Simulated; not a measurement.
**Dielectric response of GaN (10-10) films**

How well do thin wurtzite GaN (10-10) films screen a perpendicular field?

Main program and level: unnamed code; plane-wave DFT, PBE, built-in PAW, in the first sound run; inputs show where later runs differ.

Report form: the programs' logs are mostly left out.

**1. Set-up**

The cell holds 12 atoms: 6 Ga and 6 N. Cell: a = 3.190 Å, b = 5.190 Å, c = 24.446 Å, α = 90.0°, β = 90.0°, γ = 90.0°. It derives from GaN (wurtzite GaN). Vacuum lies along c.

Structure file:

```xyz
12
Lattice="3.1900 0.0000 0.0000 0.0000 5.1900 0.0000 0.0000 0.0000 24.4461" Properties=species:S:1:pos:R:3
Ga    0.0000    0.0000    9.0000
N     0.0000    1.9566    9.0000
Ga    1.5950    2.5950    9.9209
N     1.5950    4.5516    9.9209
Ga    1.5950    0.0000   11.7626
N     1.5950    1.9566   11.7626
Ga    0.0000    2.5950   12.6835
N     0.0000    4.5516   12.6835
Ga    0.0000    0.0000   14.5252
N     0.0000    1.9566   14.5252
Ga    1.5950    2.5950   15.4461
N     1.5950    4.5516   15.4461
```

**2. Relaxing the film, 12 atoms, units 3**

The structure is relaxed first, because levels and dipoles at a surface follow the positions of the outer atoms.

The input, input.yaml:

```yaml
crystal:
  lattice:
    - [3.19, 0.0, 0.0]
    - [0.0, 5.19, 0.0]
    - [0.0, 0.0, 24.4461157555]
  atoms:
    - { symbol: Ga, position: [0.0, 0.0, 0.3681566466] }
    - { symbol: "N", position: [0.0, 0.377, 0.3681566466] }
    - { symbol: Ga, position: [0.5, 0.5, 0.4058261762] }
    - { symbol: "N", position: [0.5, 0.877, 0.4058261762] }
    - { symbol: Ga, position: [0.5, 0.0, 0.4811652352] }
    - { symbol: "N", position: [0.5, 0.377, 0.4811652352] }
    - { symbol: Ga, position: [0.0, 0.5, 0.5188347648] }
    - { symbol: "N", position: [0.0, 0.877, 0.5188347648] }
    - { symbol: Ga, position: [0.0, 0.0, 0.5941738238] }
    - { symbol: "N", position: [0.0, 0.377, 0.5941738238] }
    - { symbol: Ga, position: [0.5, 0.5, 0.6318433534] }
    - { symbol: "N", position: [0.5, 0.877, 0.6318433534] }
kpoints:
  mp_grid: { grid: [8, 6, 1] }
hamiltonian:
  xc: pbe
scf:
  occupations: { method: fixed }
  convergence: { dr2_threshold: 1.0e-09 }
efield:
  axis: 3
  dipole_correction: true
  ramp_position: 0.97
  ramp_width: 0.06
relax:
  f_tol: 0.003
  max_steps: 100
output:
  write_potential: true
  write_density: true
  volumetric_format: npy
```

Command:

```
$ dft run input.yaml --threads 4 --pin off --max-ram 8192MiB --backend cpu --events-out ev --progress --plain --runs-dir out
```

Elapsed: 79 s, on 4 threads of Arm Neoverse V2, shared host; peak memory 1.2 GiB.

The steps of the relaxation:

| step | energy less that of the first step (eV) | largest force component (eV/Å) |
| --- | --- | --- |
| 1 | 0.0000 | 1.9982 |
| 2 | -0.6876 | 0.9883 |
| 3 | -0.9166 | 0.4813 |
| 4 | -0.9499 | 0.1251 |
| 5 | -0.9548 | 0.0433 |
| 6 | -0.9551 | 0.0106 |
| 7 | -0.9551 | 0.0006 |

Forces are held to the 2 operations that the run works with; a distortion that breaks them can't arise in this run.

The atoms that moved most (Å):

| atom | dx | dy | dz | length |
| --- | --- | --- | --- | --- |
| Ga11 | 0.000 | 0.139 | -0.230 | 0.269 |
| Ga1 | 0.000 | 0.139 | 0.230 | 0.269 |
| Ga9 | 0.000 | -0.040 | 0.155 | 0.160 |
| Ga3 | 0.000 | -0.040 | -0.155 | 0.160 |
| Ga5 | 0.000 | -0.018 | 0.060 | 0.063 |
| Ga7 | 0.000 | -0.018 | -0.060 | 0.063 |
| N4 | 0.000 | -0.045 | -0.043 | 0.062 |
| N10 | 0.000 | -0.045 | 0.043 | 0.062 |

The relaxed structure:

```xyz
12
Lattice="3.1900 0.0000 0.0000 0.0000 5.1900 0.0000 0.0000 0.0000 24.4461" Properties=species:S:1:pos:R:3
Ga    0.0000    0.1385    9.2304
N     0.0000    1.9421    8.9422
Ga    1.5950    2.5554    9.7659
N     1.5950    4.5063    9.8782
Ga    1.5950   -0.0184   11.8231
N     1.5950    1.9359   11.7387
Ga    0.0000    2.5766   12.6230
N     0.0000    4.5309   12.7075
Ga    0.0000   -0.0396   14.6803
N     0.0000    1.9113   14.5680
Ga    1.5950    2.7335   15.2157
N     1.5950    4.5371   15.5039
```

Numbers from this step:

```
gap on the k-mesh             : 1.513 eV
dipole along the normal       : 1.48e-6 e·Å
ionisation energy, upper face : 5.672 eV
electron affinity, upper face : 4.159 eV
```

Running mean over 2.763 Å of the planar mean; the ramp of the sawtooth is left out. Table of electron's electrostatic potential energy less the highest filled level by z:

z (Å), electron's electrostatic potential energy less the highest filled level (eV) and a bar from the least value:
```
        3       5.67 ##############################
        4       5.67 ##############################
        5       5.67 ##############################
        6       5.64 ##############################
        7       5.15 ############################
        8       1.17 #################
        9      -3.50 ###
       10      -4.59 
       11      -4.50 
       12      -4.40 #
       13      -4.33 #
       14      -4.65 
       15      -4.22 #
       16      -1.23 ##########
       17       3.87 #########################
       18       5.57 ##############################
       19       5.67 ##############################
       20       5.67 ##############################
       21       5.67 ##############################
```

The relaxation took 7 steps and lowered the energy by 0.96 eV; the largest force on the free atoms ends at 5.9e-4 eV/Å.

The gap is 1.51 eV, with the valence edge 5.67 eV and the conduction edge 4.16 eV under the upper vacuum level.

**3. Single point on the relaxed film, 12 atoms, units 3**

The film was relaxed beforehand; a single point on the relaxed positions gives its levels and potential.

The input, input.yaml:

```yaml
crystal:
  lattice:
    - [3.19, 0.0, 0.0]
    - [0.0, 5.19, 0.0]
    - [0.0, 0.0, 24.4461157555]
  atoms:
    - { symbol: Ga, position: [0.0, 0.0266918137, 0.3775821689] }
    - { symbol: "N", position: [0.0, 0.3742018733, 0.3657914888] }
    - { symbol: Ga, position: [0.5, 0.4923790719, 0.3994850234] }
    - { symbol: "N", position: [0.5, 0.8682667735, 0.404078542] }
    - { symbol: Ga, position: [0.5, -0.0035371396, 0.483639945] }
    - { symbol: "N", position: [0.5, 0.372997495, 0.4801850181] }
    - { symbol: Ga, position: [0.0, 0.4964628626, 0.5163600619] }
    - { symbol: "N", position: [0.0, 0.872997492, 0.5198149729] }
    - { symbol: Ga, position: [0.0, -0.0076208659, 0.6005149895] }
    - { symbol: "N", position: [0.0, 0.3682668321, 0.5959214461] }
    - { symbol: Ga, position: [0.5, 0.5266918665, 0.6224178324] }
    - { symbol: "N", position: [0.5, 0.8742019249, 0.634208511] }
kpoints:
  mp_grid: { grid: [8, 6, 1] }
hamiltonian:
  xc: pbe
scf:
  occupations: { method: fixed }
  convergence: { dr2_threshold: 1.0e-09 }
efield:
  axis: 3
  dipole_correction: true
  ramp_position: 0.97
  ramp_width: 0.06
output:
  eigenvalues: true
  write_potential: true
  write_density: true
  volumetric_format: npy
```

The job ended after 17 s (4 threads; peak memory 1.3 GiB; 66 s of CPU time).

This step gave:

```
dipole along the normal : -2.88e-7 e·Å
```

Running mean over 2.763 Å of the planar mean; the ramp of the sawtooth is left out. Table of electron's electrostatic potential energy less the highest filled level by z:

z (Å), electron's electrostatic potential energy less the highest filled level (eV) and a bar from the least value:
```
      3.0       5.67 ##############################
      3.5       5.67 ##############################
      4.0       5.67 ##############################
      4.5       5.67 ##############################
      5.0       5.67 ##############################
      5.5       5.67 ##############################
      6.0       5.64 ##############################
      6.5       5.55 ##############################
      7.0       5.15 ############################
      7.5       3.65 ########################
      8.0       1.17 #################
      8.5      -1.50 #########
      9.0      -3.50 ###
      9.5      -4.27 #
     10.0      -4.59 
     10.5      -4.64 
     11.0      -4.50 
     11.5      -4.33 #
     12.0      -4.40 #
     12.5      -4.39 #
     13.0      -4.33 #
     13.5      -4.52 
     14.0      -4.65 
     14.5      -4.57 
     15.0      -4.22 #
     15.5      -3.36 ####
     16.0      -1.23 ##########
     16.5       1.45 ##################
     17.0       3.87 #########################
     17.5       5.24 #############################
     18.0       5.57 ##############################
     18.5       5.65 ##############################
     19.0       5.67 ##############################
     19.5       5.67 ##############################
     20.0       5.67 ##############################
     20.5       5.67 ##############################
     21.0       5.67 ##############################
```

The gap is 1.51 eV, with the valence edge 5.67 eV and the conduction edge 4.16 eV under the upper vacuum level.

**4. Single point, 12 atoms, units 3, field 0.1 V/Å**

A sawtooth potential applies the field, turning back in the middle of the vacuum. With the dipole correction the typed value is the field outside the slab. The induced dipole is small, so the SCF threshold is tight.

input.yaml, as its differences from that of step 3:

```diff
@@ -24,3 +24,3 @@
   occupations: { method: fixed }
-  convergence: { dr2_threshold: 1.0e-09 }
+  convergence: { dr2_threshold: 1.0e-10 }
 efield:
@@ -28,6 +28,6 @@
   dipole_correction: true
-  ramp_position: 0.97
-  ramp_width: 0.06
+  ramp_position: 0.9464
+  ramp_width: 0.1072
+  amplitude: 0.1
 output:
-  eigenvalues: true
   write_potential: true
```

It took 21 s on 4 threads; peak memory 1.2 GiB; 84 s of CPU time.

Numbers from this step:

| Item | Value |
| --- | --- |
| gap on the k-mesh | 1.506 eV |
| dipole along the normal | 0.06936 e·Å |

The dipole is 0.0694 e·Å, and the gap on the mesh 1.506 eV.

**5. Atoms held, 12 atoms, units 3, field -0.1 V/Å**

input.yaml, as its differences from that of step 4:

```diff
@@ -30,3 +30,3 @@
   ramp_width: 0.1072
-  amplitude: 0.1
+  amplitude: -0.1
 output:
```

The job ended after 22 s (4 threads; peak memory 1.2 GiB; 85 s of CPU time).

The dipole is -0.0694 e·Å, and the gap on the mesh 1.506 eV.

**6. Response with the atoms held, 12 atoms, units 3**

This step: plane-wave DFT, PBE, built-in PAW; response to a field along the normal, atoms held.

The two fields give this film's response with the atoms held: the electronic part.

This step gave:

* equivalent conductor thickness p/(ε₀AE): 7.580 Å
* distance between the outer atoms: 6.562 Å
* thickness: 8.288 Å

Local field over the applied field, running mean. From the potentials at -0.1 and 0.1 V/Å; running mean over 2.763 Å, taken twice. Table of local field over applied field by z:

| z (Å) | local field over applied field |
| --- | --- |
| 5 | 0.987 |
| 6 | 0.931 |
| 7 | 0.775 |
| 8 | 0.529 |
| 9 | 0.297 |
| 10 | 0.172 |
| 11 | 0.142 |
| 12 | 0.142 |
| 13 | 0.142 |
| 14 | 0.150 |
| 15 | 0.226 |
| 16 | 0.415 |
| 17 | 0.672 |
| 18 | 0.875 |
| 19 | 0.972 |
| 20 | 0.996 |

Electrons, planar mean, per unit field. The induced electron density by z:

| z (Å) | induced electron density (e/Å³ per V/Å) |
| --- | --- |
| 5 | 1.7e-5 |
| 6 | 1.4e-4 |
| 7 | 8.8e-4 |
| 8 | 0.00322 |
| 9 | 0.00162 |
| 10 | -0.00111 |
| 11 | 3.8e-4 |
| 12 | 0.00110 |
| 13 | -6.8e-4 |
| 14 | 7.6e-4 |
| 15 | 7.4e-5 |
| 16 | -0.00284 |
| 17 | -0.00178 |
| 18 | -3.3e-4 |
| 19 | -4.5e-5 |
| 20 | -5.1e-6 |

By hand: between -0.1 and 0.1 V/Å the dipole changes by 0.1387 e·Å, a slope of 0.6936 e·Å²/V. A perfect conductor of thickness t has p = ε₀AEt, so t = 180.95 × 0.6936 / 16.556 = 7.58 Å (e/ε₀ = 180.95 V·Å, A in Å²).

The induced dipole is that of a conductor 7.58 Å thick.

**7. Field on, atoms free, 12 atoms, field 0.05 V/Å**

This step: plane-wave DFT, PBE, built-in PAW.

Now the atoms may follow the field. A weak field makes forces of meV/Å to tens of meV/Å, so the force tolerance is set well below the usual one.

input.yaml, as its differences from that of step 5:

```diff
@@ -28,5 +28,8 @@
   dipole_correction: true
-  ramp_position: 0.9464
-  ramp_width: 0.1072
-  amplitude: -0.1
+  ramp_position: 0.97
+  ramp_width: 0.06
+  amplitude: 0.05
+relax:
+  f_tol: 0.0006
+  max_steps: 70
 output:
```

Wall time 46 s (4 threads); peak memory 1.1 GiB.

Hardly anything moved in the relaxation; the energy changed by under 0.2 meV an atom.

Numbers from this step:

```
gap on the k-mesh       : 1.513 eV
dipole along the normal : 0.03784 e·Å
```

The relaxation took 4 steps and lowered the energy by 7.8e-5 eV; the largest force on the free atoms ends at 5.6e-4 eV/Å.

The dipole is 0.0378 e·Å, and the gap on the mesh 1.513 eV.

**8. Relaxing in the field, 12 atoms, field -0.05 V/Å**

The opposite sign, again from the field-free geometry; the difference of the two cancels what relaxes without a field.

input.yaml, as its differences from that of step 7:

```diff
@@ -30,3 +30,3 @@
   ramp_width: 0.06
-  amplitude: 0.05
+  amplitude: -0.05
 relax:
```

It took 58 s on 4 threads; peak memory 1.1 GiB.

No atom moved by 0.005 Å in the relaxation.

The relaxation took 5 steps and lowered the energy by 7.8e-5 eV; the largest force on the free atoms ends at 4.9e-4 eV/Å.

The dipole is -0.0378 e·Å, and the gap on the mesh 1.513 eV.

**9. Response with the atoms relaxed, 12 atoms, units 3**

This step: plane-wave DFT, PBE, built-in PAW; response to a field along the normal, atoms relaxed.

The two relaxed runs give the static response.

This step gave:

| Quantity | Value |
| --- | --- |
| equivalent conductor thickness p/(ε₀AE) | 8.269 Å |

Local field over the applied field, running mean. From the potentials at -0.05 and 0.05 V/Å; running mean over 2.763 Å, taken twice. Table of local field over applied field by z:

z (Å), local field over applied field and a bar:
```
      4.5      0.996 ##############################
      5.0      0.988 ##############################
      5.5      0.969 #############################
      6.0      0.924 ############################
      6.5      0.862 ##########################
      7.0      0.765 #######################
      7.5      0.627 ##################
      8.0      0.478 #############
      8.5      0.343 #########
      9.0      0.229 #####
      9.5      0.127 ##
     10.0      0.081 
     10.5      0.072 
     11.0      0.069 
     11.5      0.071 
     12.0      0.080 
     12.5      0.079 
     13.0      0.071 
     13.5      0.070 
     14.0      0.074 
     14.5      0.085 #
     15.0      0.139 ##
     15.5      0.243 ######
     16.0      0.357 #########
     16.5      0.494 ##############
     17.0      0.642 ###################
     17.5      0.777 #######################
     18.0      0.869 ##########################
     18.5      0.930 ############################
     19.0      0.972 #############################
     19.5      0.989 ##############################
     20.0      0.996 ##############################
```

The induced dipole is that of a conductor 8.27 Å thick.

**10. Relaxation, 16 atoms, units 4**

This step: plane-wave DFT, PBE, built-in PAW.

System of this step: GaN (10-10), 4 units. The cell holds 16 atoms: 8 Ga and 8 N. Its edges and angles: a = 3.190 Å, b = 5.190 Å, c = 27.209 Å, α = 90.0°, β = 90.0°, γ = 90.0°. It derives from GaN (wurtzite GaN). Vacuum lies along c.

The next thickness, treated alike, so that differences show the interior and the faces cancel.

The input, input.yaml:

```yaml
crystal:
  lattice:
    - [3.19, 0.0, 0.0]
    - [0.0, 5.19, 0.0]
    - [0.0, 0.0, 27.2087367936]
  atoms:
    - { symbol: Ga, position: [0.0, 0.0, 0.3307761058] }
    - { symbol: "N", position: [0.0, 0.377, 0.3307761058] }
    - { symbol: Ga, position: [0.5, 0.5, 0.3646208846] }
    - { symbol: "N", position: [0.5, 0.877, 0.3646208846] }
    - { symbol: Ga, position: [0.5, 0.0, 0.4323104423] }
    - { symbol: "N", position: [0.5, 0.377, 0.4323104423] }
    - { symbol: Ga, position: [0.0, 0.5, 0.4661552212] }
    - { symbol: "N", position: [0.0, 0.877, 0.4661552212] }
    - { symbol: Ga, position: [0.0, 0.0, 0.5338447788] }
    - { symbol: "N", position: [0.0, 0.377, 0.5338447788] }
    - { symbol: Ga, position: [0.5, 0.5, 0.5676895577] }
    - { symbol: "N", position: [0.5, 0.877, 0.5676895577] }
    - { symbol: Ga, position: [0.5, 0.0, 0.6353791154] }
    - { symbol: "N", position: [0.5, 0.377, 0.6353791154] }
    - { symbol: Ga, position: [0.0, 0.5, 0.6692238942] }
    - { symbol: "N", position: [0.0, 0.877, 0.6692238942] }
kpoints:
  mp_grid: { grid: [8, 6, 1] }
hamiltonian:
  xc: pbe
scf:
  occupations: { method: fixed }
  convergence: { dr2_threshold: 1.0e-09 }
efield:
  axis: 3
  dipole_correction: true
  ramp_position: 0.97
  ramp_width: 0.06
relax:
  f_tol: 0.003
  max_steps: 100
output:
  write_potential: true
  write_density: true
  volumetric_format: npy
```

Elapsed: 2.2 min, on 4 threads; peak memory 1.4 GiB; 8.5 min of CPU time.

Relaxation path:

| step | energy less that of the first step (eV) | largest force component (eV/Å) |
| --- | --- | --- |
| 1 | 0.0000 | 2.0367 |
| 2 | -0.6986 | 0.9931 |
| 3 | -0.9144 | 0.4191 |
| 4 | -0.9401 | 0.1672 |
| 5 | -0.9445 | 0.0465 |
| 6 | -0.9448 | 0.0066 |
| 7 | -0.9449 | 0.0012 |

The run keeps the 2 symmetry operations that it works with, so distortions that break them were not tested.

The atoms that moved most (Å):

| atom | dx | dy | dz | length |
| --- | --- | --- | --- | --- |
| Ga1 | 0.000 | 0.146 | 0.202 | 0.249 |
| Ga15 | 0.000 | 0.146 | -0.202 | 0.249 |
| Ga13 | 0.000 | -0.039 | 0.161 | 0.165 |
| Ga3 | 0.000 | -0.039 | -0.161 | 0.165 |
| N2 | 0.000 | -0.006 | -0.077 | 0.077 |
| N16 | 0.000 | -0.006 | 0.077 | 0.077 |
| N14 | 0.000 | -0.040 | 0.063 | 0.074 |
| N4 | 0.000 | -0.040 | -0.063 | 0.074 |

The relaxed structure:

```xyz
16
Lattice="3.1900 0.0000 0.0000 0.0000 5.1900 0.0000 0.0000 0.0000 27.2087" Properties=species:S:1:pos:R:3
Ga    0.0000    0.1462    9.2019
N     0.0000    1.9504    8.9231
Ga    1.5950    2.5563    9.7600
N     1.5950    4.5119    9.8580
Ga    1.5950   -0.0032   11.7829
N     1.5950    1.9472   11.7205
Ga    0.0000    2.5658   12.6432
N     0.0000    4.5319   12.6807
Ga    0.0000   -0.0292   14.5655
N     0.0000    1.9369   14.5280
Ga    1.5950    2.5918   15.4258
N     1.5950    4.5422   15.4882
Ga    1.5950   -0.0387   17.4487
N     1.5950    1.9169   17.3507
Ga    0.0000    2.7412   18.0069
N     0.0000    4.5454   18.2856
```

The relaxation took 7 steps and lowered the energy by 0.94 eV; the largest force on the free atoms ends at 0.0012 eV/Å.

The gap is 1.48 eV, with the valence edge 5.66 eV and the conduction edge 4.18 eV under the upper vacuum level.

**11. The relaxed film, single point, 16 atoms, units 4**

The input, input.yaml:

```yaml
crystal:
  lattice:
    - [3.19, 0.0, 0.0]
    - [0.0, 5.19, 0.0]
    - [0.0, 0.0, 27.2087367936]
  atoms:
    - { symbol: Ga, position: [0.0, 0.0281744359, 0.3381947863] }
    - { symbol: "N", position: [0.0, 0.3758063807, 0.3279503933] }
    - { symbol: Ga, position: [0.5, 0.4925524587, 0.3587090461] }
    - { symbol: "N", position: [0.5, 0.8693529592, 0.3623101528] }
    - { symbol: Ga, position: [0.5, -0.0006261852, 0.4330571894] }
    - { symbol: "N", position: [0.5, 0.3751817203, 0.4307641473] }
    - { symbol: Ga, position: [0.0, 0.4943657169, 0.4646753245] }
    - { symbol: "N", position: [0.0, 0.8731925197, 0.4660525027] }
    - { symbol: Ga, position: [0.0, -0.005634283, 0.5353246755] }
    - { symbol: "N", position: [0.0, 0.3731925194, 0.5339474975] }
    - { symbol: Ga, position: [0.5, 0.4993738141, 0.5669428105] }
    - { symbol: "N", position: [0.5, 0.8751817196, 0.5692358528] }
    - { symbol: Ga, position: [0.5, -0.0074475439, 0.6412909538] }
    - { symbol: "N", position: [0.5, 0.3693529565, 0.6376898473] }
    - { symbol: Ga, position: [0.0, 0.5281744333, 0.6618052135] }
    - { symbol: "N", position: [0.0, 0.8758063776, 0.6720496065] }
kpoints:
  mp_grid: { grid: [8, 6, 1] }
hamiltonian:
  xc: pbe
scf:
  occupations: { method: fixed }
  convergence: { dr2_threshold: 1.0e-09 }
efield:
  axis: 3
  dipole_correction: true
  ramp_position: 0.97
  ramp_width: 0.06
output:
  eigenvalues: true
  write_potential: true
  write_density: true
  volumetric_format: npy
  elf: true
```

Elapsed: 29 s, on 4 threads; peak memory 1.7 GiB.

The gap is 1.48 eV, with the valence edge 5.66 eV and the conduction edge 4.18 eV under the upper vacuum level.

**12. Atoms held, 16 atoms, units 4, field 0.1 V/Å**

input.yaml, as its differences from that of step 11:

```diff
@@ -28,3 +28,3 @@
   occupations: { method: fixed }
-  convergence: { dr2_threshold: 1.0e-09 }
+  convergence: { dr2_threshold: 1.0e-10 }
 efield:
@@ -32,6 +32,6 @@
   dipole_correction: true
-  ramp_position: 0.97
-  ramp_width: 0.06
+  ramp_position: 0.9529
+  ramp_width: 0.0942
+  amplitude: 0.1
 output:
-  eigenvalues: true
   write_potential: true
@@ -39,2 +39 @@
   volumetric_format: npy
-  elf: true
```

Run time: 37 s. Hardware: 4 threads; peak memory 1.6 GiB.

The dipole is 0.0907 e·Å, and the gap on the mesh 1.458 eV.

(Part 1 of 3 ends here.)

[Logs are printed without paths, hosts, clocks, repeated set-up lines and the standing remarks that a program may print on its own settings, such as how far it seeks lower states.]

[Hosts, paths, dates, database ids (printed as entryN), source tags and the programs' standing remarks are cut or masked in the printed files.]

[Maps of the electrostatic potential energy from the program leave out the sawtooth potential of an applied field or a dipole correction, so their vacuum need not be flat; planar profiles and work functions include it.]
